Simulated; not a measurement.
Method: DFT PBE, scalar-relativistic, plane waves, PAW. All cells share a 420 eV cutoff and Γ-centred k meshes spaced at most about 0.3 Å⁻¹ (about 0.25 or finer for metals, 2π included). No spin polarisation.

Each guess is relaxed in cell and atoms at zero pressure, on a coarse mesh first where it starts far from rest and then on a converged one. The steps can't lower the symmetry of the start, but it can rise. Energies are static (0 K, no zero-point motion).

Two unrelaxed guesses for ZnGe2N3:

A.

```
CELL_PARAMETERS angstrom
3.22378 0.00000 0.00000
0.00000 3.22378 0.00000
0.00000 0.00000 7.01629
ATOMIC_POSITIONS crystal
Zn 0.50000 0.50000 0.62362
Ge 0.50000 0.50000 0.26656
Ge 0.00000 0.00000 0.73394
N 0.50000 0.00000 0.99831
N 0.00000 0.50000 0.99831
N 0.00000 0.00000 0.37926
```

B.

```
CELL_PARAMETERS angstrom
3.51461 0.00000 0.00000
0.00000 3.51461 0.00000
0.00000 0.00000 6.92013
ATOMIC_POSITIONS crystal
Zn 0.50000 0.50000 0.46552
Ge 0.00000 0.00000 0.25849
Ge 0.00000 0.00000 0.02321
N 0.50000 0.00000 0.95344
N 0.00000 0.50000 0.95344
N 0.00000 0.00000 0.53444
```

Problem. Where do they end, and which end is lower?

Solution. A ends lower, by 100 meV/atom. A: P4mm at 12.2 Å³/atom → P4mm at 13.6 Å³/atom; B: P4mm at 14.2 Å³/atom → P4mm at 19.3 Å³/atom. The shortest distance is 1.83 Å (Ge–N) in the end of A and 1.68 Å (Ge–N) in the end of B. End of A. Conventional cell: a = 3.474 Å, c = 6.784 Å. Zn is surrounded by 1 Ge at 2.47 Å and 4 N at 2.51 Å; Ge on its first site is surrounded by 4 N at 2.02 Å and 1 Zn at 2.47 Å; N on a site of symmetry 2mm is surrounded by 4 Ge at 1.98–2.02 Å and 4 N at 2.46 Å; 2 more sites not described. End of B. Conventional cell: a = 3.787 Å, c = 8.064 Å. Zn has 4 N at 1.96 Å; Ge on its first site has 1 N at 1.68 Å; N on a site of symmetry 2mm is surrounded by 2 Zn at 1.96 Å and 2 Ge at 2.03 Å; 2 more sites not described.

Ends held by symmetry can be saddle points. Neither end is the lowest form computed: that has Zn and Ge ordered on rock salt sites, space group P-3m1 (No. 164) and lies 198 meV/atom below the better end. Even the lowest of the cells shown lies +0.59 eV/atom against the elements. Weakly bound directions are ill-defined at this level, which has no dispersion term (P4mm at 19.3 Å³/atom), and this can change margins and order among such cells. In P4mm at 13.6 Å³/atom, P4mm at 19.3 Å³/atom an odd number of electrons in the primitive cell allows no gap without spin; a larger cell or a magnetic state could open one. Some structure types and database cells were kept out of the candidates from the start, so a known form may be missing.
